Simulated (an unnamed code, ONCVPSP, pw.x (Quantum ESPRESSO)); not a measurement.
## lithium: does the ONCV potential hold in the solid?

```json
{
 "Element": "lithium (Li)",
 "Generator": "ONCVPSP 4.0.1.1 (patched build)",
 "Type": "optimised norm-conserving Vanderbilt (ONCV)",
 "Functional": "PBE",
 "Relativity": "scalar-relativistic",
 "Frozen core": "[He]",
 "Valence charge": "1",
 "Reference configuration": "2s0.5 (charge +0.5)",
 "Partial waves": "2s: rc 2.40 bohr, ncon 5, nbas 8, qcut 2.9 1/bohr, 1 projector; p scattering state at 0.06 Ha: rc 2.25 bohr, ncon 4, nbas 8, qcut 3.6 1/bohr, 3 projectors, debl 3.7 Ha; d scattering state at 0.03 Ha: rc 1.95 bohr, ncon 3, nbas 8, qcut 4.9 1/bohr, 2 projectors, debl 3.3 Ha",
 "Local potential": "polynomial inside 1.80 bohr (lpopt 4, dvloc0 2 Ha)",
 "Core correction": "Teter function, fcfact 2.75, rcfact 1.05"
}
```

In the p channel the program set the typed energies aside and used 0.050, 3.750, 7.450 Ha.

Atomic tests: cutoffs needed: 2.5 Ha and 3.9 Ha (the cutoffs (Ha) at which the residual kinetic energy of the hardest occupied pseudo-wave falls to 1 and 0.1 mHa per electron) The cutoffs count occupied waves only; projector 2 of the p channel, the hardest unoccupied one, needs 45 Ha at the loose tolerance.; ghost test: no bound ghost flagged; no localised positive-energy state flagged; configuration tests: 1 of 2 tests not solved or not reliable.

Crystal test: fcc Li in pw.x 7.5, no spin, 13³ k-points, Fermi–Dirac smearing 0.01 Ry, cutoffs 50/200 Ry. The reference is all-electron LAPW (unnamed code) with the same functional, mesh and smearing; V0 and B0 come from Birch–Murnaghan fits to the pressures at five volumes. Errors are pseudo minus all-electron; Δ is the rms difference of the E(V) curves that follow from these fits, minima aligned, over ±6 % about the mean V0. Mesh and smearing are coarse, so the numbers serve the comparison and aren't converged zero-temperature values; the lattice is a test structure that the element need not adopt.

All-electron: a0 = 4.329 Å (V0 = 20.28 Å³/atom), B0 = 13.7 GPa.

**Question.** How far does the potential miss the all-electron equation of state?

**Answer.** mean pressure error (GPa): -0.81. The pressure does not cross zero within the volumes sampled, so no fit is given. This is a poor potential for the solid. Atomic configuration tests: 1 of 2 tests not solved or not reliable.

```csv
V (Å³/atom),P all-electron (GPa),P pseudo (GPa)
19.331,0.71,-0.24
19.839,0.31,-0.56
20.348,-0.05,-0.85
20.857,-0.37,-1.11
21.365,-0.66,-1.34
```

**Question.** At the middle volume, how do free energy and pressure move when the wave cutoff is lowered (ecutrho kept at four times it)?

**Answer.**

```
cutoff (Ry)  shift of F (meV/atom)  shift of P (GPa)
         22                   +1.1             +0.01
         30                   +0.9             +0.00
         40                   +0.2             -0.01
```

Input at the middle volume:

```
&control
  calculation='scf', prefix='x', pseudo_dir='./', outdir='./tmp', tstress=.true., disk_io='low'
/
&system
  ibrav=0, nat=1, ntyp=1, ecutwfc=50, ecutrho=200, nbnd=7,
  occupations='smearing', smearing='fd', degauss=0.01
/
&electrons
  conv_thr=1e-09, mixing_beta=0.4, electron_maxstep=70
/
ATOMIC_SPECIES
Li 1.0 Li.UPF
CELL_PARAMETERS angstrom
  0.00000000 2.16685863 2.16685863
  2.16685863 0.00000000 2.16685863
  2.16685863 2.16685863 0.00000000
ATOMIC_POSITIONS crystal
Li 0.0000 0.0000 0.0000
K_POINTS automatic
13 13 13 0 0 0
```

```bash
pw.x < Li.scf.in > Li.scf.out
```

Lines of the output:

```
Message from routine setup:
     using ibrav=0 with symmetry is DISCOURAGED, use correct ibrav instead
     lattice parameter (alat)  =       5.7909  a.u.
     unit-cell volume          =     137.3151 (a.u.)^3
     number of electrons       =         1.00
     number of Kohn-Sham states=            7
     kinetic-energy cutoff     =      50.0000  Ry
     charge density cutoff     =     200.0000  Ry
     scf convergence threshold =      1.0E-09
     Exchange-correlation= PBE
     number of k points=    84  Fermi-Dirac smearing, width (Ry)=  0.0100
     iteration #  1     ecut=    50.00 Ry     beta= 0.40
     total energy              =      -0.53503826 Ry
     estimated scf accuracy    <       0.00015176 Ry
     iteration #  2     ecut=    50.00 Ry     beta= 0.40
     total energy              =      -0.53506504 Ry
     estimated scf accuracy    <       0.00005675 Ry
     iteration #  3     ecut=    50.00 Ry     beta= 0.40
     total energy              =      -0.53506585 Ry
     estimated scf accuracy    <          7.4E-09 Ry
     iteration #  4     ecut=    50.00 Ry     beta= 0.40
     the Fermi energy is     0.3974 ev
!    total energy              =      -0.53506587 Ry
     estimated scf accuracy    <          5.9E-10 Ry
     smearing contrib. (-TS)   =      -0.00230783 Ry
     The total energy is F=E-TS. E is the sum of the following terms:
     one-electron contribution =       0.39817024 Ry
     hartree contribution      =       0.00072907 Ry
     xc contribution           =      -0.37181359 Ry
     ewald contribution        =      -0.55984375 Ry
     convergence has been achieved in   4 iterations
          total   stress  (Ry/bohr**3)                   (kbar)     P=       -8.50
```

The run at the middle volume (84 k-points, 4 iterations) took about 6.1 s on one core of a shared host (Neoverse-V1, 32 threads, 247 GiB, load 13).
